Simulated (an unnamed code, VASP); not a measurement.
**P in VASP and in the unnamed code**

```
P
1.0
    -3.02642    3.02642    3.02642
     3.02642   -3.02642    3.02642
     3.02642    3.02642   -3.02642
P
6
Direct
  0.75000 0.25000 0.50000
  0.25000 0.75000 0.50000
  0.50000 0.25000 0.75000
  0.75000 0.50000 0.25000
  0.50000 0.75000 0.25000
  0.25000 0.50000 0.75000
```

Alike in both runs: task relaxation of cell and atoms; functional PBE; k mesh 4 × 4 × 4; occupations gaussian, width 0.1 eV; no spin polarisation.

```csv
,VASP,unnamed code
version,VASP 6.6.1,unnamed code
potentials or method,"VASP PAW PBE potentials, release 64 (P)","scalar-relativistic, plane waves, PAW"
plane-wave cutoff (eV),600,420
valence electrons in the cell,30,30
```

|  | VASP | unnamed code | unnamed code less VASP |
| --- | --- | --- | --- |
| gap on the k mesh at the Fermi level, each at its own relaxed structure (eV) | none | none | - |
| relaxed volume (Å³/atom) | 24.46 | 24.34 | -0.119 |
| relaxed cell length with the largest relative difference (Å) | 5.755 | 5.746 | -0.0094 |
| energy change over the relaxation (meV/atom) | -223 | -231 | -8.4 |

A gap of «none» marks a metal or a gap that the smearing closes.

Caveats: the k mesh is coarse (spacing up to 0.37 Å⁻¹), so the values aren't converged; the volume moved by over 15 %.

Run times:

- unnamed code: 5.1 s of wall time on 1 thread of an Intel Xeon 6975P-C (Granite Rapids), started by `dft run input.yaml --threads 1 --pin off --max-ram 2048MiB --backend cpu --events-out ev --progress --plain --runs-dir out`.

Each run was timed once on a shared host, so it is rough. The unnamed code's time covers its whole relaxation, of 6 steps. The unnamed code was a development build. These times show the scale of the cost.
